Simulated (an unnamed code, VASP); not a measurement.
## One calculation of CsH, two programs

Contents of INCAR:

```
SYSTEM = CsH
ALGO = Normal
EDIFF = 1E-7
ENCUT = 520
GGA = PE
ISIF = 2
ISMEAR = -1
LASPH = .True.
LCHARG = .True.
LELF = .True.
LREAL = .False.
LVHAR = .True.
LWAVE = .False.
NBANDS = 18
NELM = 80
PREC = Accurate
SIGMA = 0.02
```

KPOINTS

```
k-points
0
Gamma
  6 6 4
  0 0 0
```

File POSCAR:

```
CsH
1.0
    5.3393688666      0.0000000000      0.0000000000
   -2.6696844333      4.6240290786      0.0000000000
    0.0000000000      0.0000000000      6.3515752006
Cs H
2 2
Direct
    0.3333333333      0.6666666667      0.2500000000
    0.6666666667      0.3333333333      0.7500000000
    0.6666666667      0.3333333333      0.2500000000
    0.3333333333      0.6666666667      0.7500000000
```

Input for the unnamed code:

```yaml
crystal:
  lattice:
    - [5.3393688666, 0.0, 0.0]
    - [-2.6696844333, 4.6240290786, 0.0]
    - [0.0, 0.0, 6.3515752006]
  atoms:
    - { symbol: Cs, position: [0.3333333333, 0.6666666667, 0.25] }
    - { symbol: Cs, position: [0.6666666667, 0.3333333333, 0.75] }
    - { symbol: H, position: [0.6666666667, 0.3333333333, 0.25] }
    - { symbol: H, position: [0.3333333333, 0.6666666667, 0.75] }
kpoints:
  mp_grid: { grid: [6, 6, 4] }
  band_path:
    path:
      - [[0.0, 0.0, 0.0], [0.5, 0.0, 0.0], [0.333333333333, 0.333333333333, 0.0], [0.0, 0.0, 0.0], [0.0, 0.0, 0.5], [0.5, 0.0, 0.5], [0.333333333333, 0.333333333333, 0.5], [0.0, 0.0, 0.5]]
      - [[0.5, 0.0, 0.5], [0.5, 0.0, 0.0]]
      - [[0.333333333333, 0.333333333333, 0.5], [0.333333333333, 0.333333333333, 0.0]]
    npoints: 10
hamiltonian:
  xc: pbe
scf:
  occupations: { method: fermi_dirac, width: 0.02 }
  n_extra_bands: 5
output:
  forces: true
  stress: true
  eigenvalues: true
```

The cell was built by a generator and needn't be a form met in nature.

Alike in both runs: task single point; functional PBE; k mesh 6 × 6 × 4; occupations fermi-dirac, width 0.02 eV; no spin polarisation.

|  | VASP | unnamed code |
| --- | --- | --- |
| version | VASP 6.6.1 | unnamed code |
| potentials or method | VASP PAW PBE potentials, release 64 (Cs_sv, H) | plane waves, PAW |
| plane-wave cutoff (eV) | 520 | 420 |
| valence electrons in the cell | 20 | 20 |

|  | VASP | unnamed code | unnamed code less VASP |
| --- | --- | --- | --- |
| gap on the k mesh at the Fermi level (eV) | 2.96 | 2.96 | +0.003 |
| pressure (GPa) | 0.1 | 0.1 | 0.00 |
| largest component of the traceless stress (GPa) | 0.09 | 0.08 | -0.012 |

Caveats: spin-orbit coupling is left out, which moves the levels of the heavy elements. PBE gaps usually lie below the measured ones, often by a third to a half. A k mesh can miss the band edges.
